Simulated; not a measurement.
## Cs2PdC2, settings compared

Run with:

```bash
dft run input.yaml --threads 1 --pin off --max-ram 2560MiB --backend cpu --events-out ev --progress --plain --runs-dir out
```

input.yaml:

```yaml
crystal:
  lattice:
    - [5.60472, 0.0, 0.0]
    - [-2.80236, 4.85383, 0.0]
    - [0.0, 0.0, 5.205826]
  atoms:
    - { symbol: C, position: [0.0, 0.0, 0.3795] }
    - { symbol: C, position: [0.0, 0.0, 0.6205] }
    - { symbol: Cs, position: [0.3333, 0.6667, 0.2683] }
    - { symbol: Cs, position: [0.6667, 0.3333, 0.7317] }
    - { symbol: Pd, position: [0.0, 0.0, 0.0] }
  symmetry: { tolerance: 0.0003 }
kpoints:
  mp_grid: { grid: [4, 4, 4], shift: [0, 0, 0] }
magnetization:
  spin_polarized: false
scf:
  occupations: { method: fermi_dirac, width: 0.0834 }
hamiltonian:
  pseudopotentials: { kind: paw }
  xc: r2scan
basis:
  ecutwfc: 500
output:
  forces: true
  stress: true
  eigenvalues: true
relax:
  max_steps: 40
  cell: {}
```

Origin of the cell: a known structure type with other elements, at an estimated volume, so it need not be a known compound.

Output of this run (shortened):

```
SCF iter   1: F=—  HF=-18861.131395 eV  Δρ=6.24e-3  dr2=6.12e-2  dr2_τ=3.33e-1
SCF iter   2: F=—  HF=-18861.166114 eV  Δρ=3.84e-3  dr2=1.23e-2  dr2_τ=1.87e-3
SCF iter   3: F=—  HF=-18861.162469 eV  Δρ=1.66e-3  dr2=4.17e-3  dr2_τ=3.42e-4
SCF iter   4: F=—  HF=-18861.161250 eV  Δρ=2.65e-4  dr2=1.22e-4  dr2_τ=1.24e-5
SCF iter   5: F=—  HF=-18861.161265 eV  Δρ=1.45e-4  dr2=2.64e-5  dr2_τ=2.16e-6
SCF iter   6: F=—  HF=-18861.161278 eV  Δρ=4.34e-5  dr2=2.44e-6  dr2_τ=1.25e-7
SCF iter   7: F=—  HF=-18861.161280 eV  Δρ=9.13e-6  dr2=1.53e-7  dr2_τ=1.21e-8
SCF iter   8: F=-18861.161280 eV  HF=-18861.161280 eV  Δρ=1.52e-6  dr2=3.65e-9  dr2_τ=2.63e-10
relax step   1: F+E_penalty+E_count = -18861.161280 eV  Δ(F+E_penalty+E_count) = +0.000e0 eV  max|allowed force component| = 5.200e-2 eV/Å  Δτ_max = 0.0000 Å  P = +1.844 GPa  Ω = 141.621 Å³ […]
relax step   2: F+E_penalty+E_count = -18861.193897 eV  Δ(F+E_penalty+E_count) = -3.262e-2 eV  max|allowed force component| = 7.818e-2 eV/Å  Δτ_max = 0.0354 Å  P = +0.382 GPa  Ω = 146.152 Å³ […]
relax step   3: F+E_penalty+E_count = -18861.195695 eV  Δ(F+E_penalty+E_count) = -1.797e-3 eV  max|allowed force component| = 3.041e-2 eV/Å  Δτ_max = 0.0038 Å  P = +0.031 GPa  Ω = 147.276 Å³ […]
relax step   4: F+E_penalty+E_count = -18861.195729 eV  Δ(F+E_penalty+E_count) = -3.421e-5 eV  max|allowed force component| = 6.133e-3 eV/Å  Δτ_max = 0.0018 Å  P = -0.002 GPa  Ω = 147.341 Å³ […]
relax step   5: F+E_penalty+E_count = -18861.196989 eV  Δ(F+E_penalty+E_count) = -1.260e-3 eV  max|allowed force component| = 6.327e-3 eV/Å  Δτ_max = 0.0000 Å  P = +0.001 GPa  Ω = 147.341 Å³  stress off target by 1.19e-2 GPa […]
SCF 5 converged in 6 iterations: F = -18861.196989 eV  dr2 = 3.68e-11
basis re-selected at this cell: Δ(F+E_penalty+E_count) = -1.260e-3 eV, ΔP = +0.003 GPa vs the last step (what re-selecting the basis moved, of the pressure what is left beyond the Pulay corre […]
SCF converged after 6 iterations
Free energy (F): -18861.196989 eV
Harris-Foulkes:  -18861.196989 eV  (|F-HF|=1.09e-11)
Internal energy: -18861.196982 eV  (E = F + TS)
E sigma→0 (E₀):  -18861.196985 eV
Entropy (-TS):   -0.000007 eV (-0.001 meV/atom)
Fermi energy:    7.087026 eV
--- Per-component energies (eV) ---
  E_band       = -476.546356
  E_kinetic    = 975.903609
  E_local      = -4530.880557  (includes V_loc(G=0)·N_el)
  E_nonlocal   = 329.609594
  E_hartree    = 1874.753267
  E_xc         = -579.487825
  E_vxc        = -639.113654  (∫ρ·V_xc dr)
  E_paw        = -14159.616049  (= ΣΔE_a)
  E_vpaw       = -400.076331  (= ΣTr[D̂ρ^β])
  E_aug_tail   = 0.000113  (compensation charges beyond the density's cutoff)
  E_vtau       = 38.504553  (kinetic-family band-sum trace: ∫τ·v_τ [+ j·A + Jᵃ·Aᵃ] dr)
  E_ewald      = -2771.077257
  E_core_change = -0.401876  (= ΣΔE_core)
  E_smearing   = -0.000007  (= −TS)
  Σ components = -18861.196989   (vs F -18861.196989, Δ=0.00e0)
--- Forces (eV/Å), atoms counted from 1 ---
  atom   1  C     -0.000000    -0.000000     0.006327
  atom   2  C      0.000000     0.000000    -0.006327
  atom   3  Cs     0.000000    -0.000000    -0.001009
  atom   4  Cs     0.000000     0.000000     0.001009
  atom   5  Pd     0.000000     0.000000    -0.000000
  max |Σ_I F_I| component: 0.0 eV/Å
--- Stress (GPa, compression-positive) ---
       -0.003746      -0.000000      -0.000000
       -0.000000      -0.003746      -0.000000
       -0.000000      -0.000000       0.011942
  P = ⅓ Tr σ = 0.0015 GPa (0.015 kbar)
--- Relaxed structure (4 steps of the walk, 4 accepted, 1 SCFs on fresh bases) ---
  F+E_penalty+E_count = -18861.196989 eV   max|allowed force component| = 6.327e-3 eV/Å   (the final SCF, on the basis selected at the relaxed cell)
  cell:  # Å, volume = 147.3411 Å³
    - [5.674065, 0.0, 0.0]
    - [-2.837032, 4.913884, 0.0]
    - [0.0, 0.0, 5.284510]
  atoms:
    - { symbol: C, position: [0.0, 0.0, 0.380617] }
    - { symbol: C, position: [0.0, 0.0, 0.619383] }
    - { symbol: Cs, position: [0.333333, 0.666667, 0.275488] }
    - { symbol: Cs, position: [0.666667, 0.333333, 0.724512] }
    - { symbol: Pd, position: [0.0, 0.0, 0.0] }
```

The same input was run again with these changes:

1. `scf.initial_density.chi_scale` default → 0.3
2. `relax.f_tol` default → 0.005; `relax.max_displacement` default → 0.3; `crystal.symmetry` { tolerance: 0.0003 } → { detect: false }
3. `scf.convergence.dr2_threshold` default → 1.0e-09
4. `relax.f_tol` default → 0.02; `relax.max_displacement` default → 0.3; `basis.ecutrho_ratio` default → 9; `hamiltonian.hubbard` default → { sites: [{ species: Pd, l: d, u_eff: 6.0 }], double_counting: amf }

```csv
run,end,SCF iterations,volume (Å³/atom),max force component (eV/Å),moment (μB),ΔE(σ→0) (meV/atom)
base,converged,32,29.47,0.006,–,0
1,converged,36,29.47,0.006,–,0.00
2,converged,34,29.48,0.004,–,0.00
3,converged,37,29.47,0.006,–,0.00
4,converged,35,29.58,0.007,–,–
```

Energies are compared only where functional, datasets, charge and starting cell are the same.

Caveats of the base run: the relaxation held the start's symmetry, so the end may be a saddle point.

Run 2: the displaced walk ended near the symmetry of the start; the program displaced the start to leave a saddle point.

The base run took 22 s on 1 thread of Intel(R) Xeon(R) 6975P-C (Granite Rapids), on a shared host, peak memory 0.86 GiB, from the program's own first density.
